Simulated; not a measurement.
A crystal relaxed with r2SCAN has space group I-42d (No. 122) and a = 5.558 Å, c = 11.106 Å.

```
atom  site       x       y       z
   P    4a  0.0000  0.5000  0.2500
  Xx    8d  0.2621  0.7500  0.6250
  As    4b  0.5000  0.0000  0.2500
```

With r2SCAN the gap is 1.65 eV and direct, at Γ. The lowest empty level at X lies only 31 meV higher, so the place of the conduction bottom isn't settled. With HSE06 the gap is 2.06 eV and direct, at Γ. PBE gives a direct gap of 1.13 eV at Γ. Meshes: r2SCAN 6×6×6, HSE06 4×4×4, PBE 6×6×6.

Q: Which element is Xx?
A. In
B. B
C. Al
D. Ga

A: D. Xx is Ga: Ga2AsP, ordered on the zincblende lattice (I-42d) with 8 atoms a cell. P has 4 Ga at 2.37 Å; Ga has 2 P at 2.37 Å and 2 As at 2.45 Å; As has 4 Ga at 2.45 Å.

The cell comes from a prototype generator: it can be a known phase or a hypothetical one. Spin polarisation is off.

Spin-orbit coupling is left out.

Cost: 6 timed runs behind this (inputs of 8 atoms) took 17 s to 3.3 min of wall time each (median 55 s), on 4 threads of Arm Neoverse V2. The hosts were shared, so the times are rough. The program was a development build.
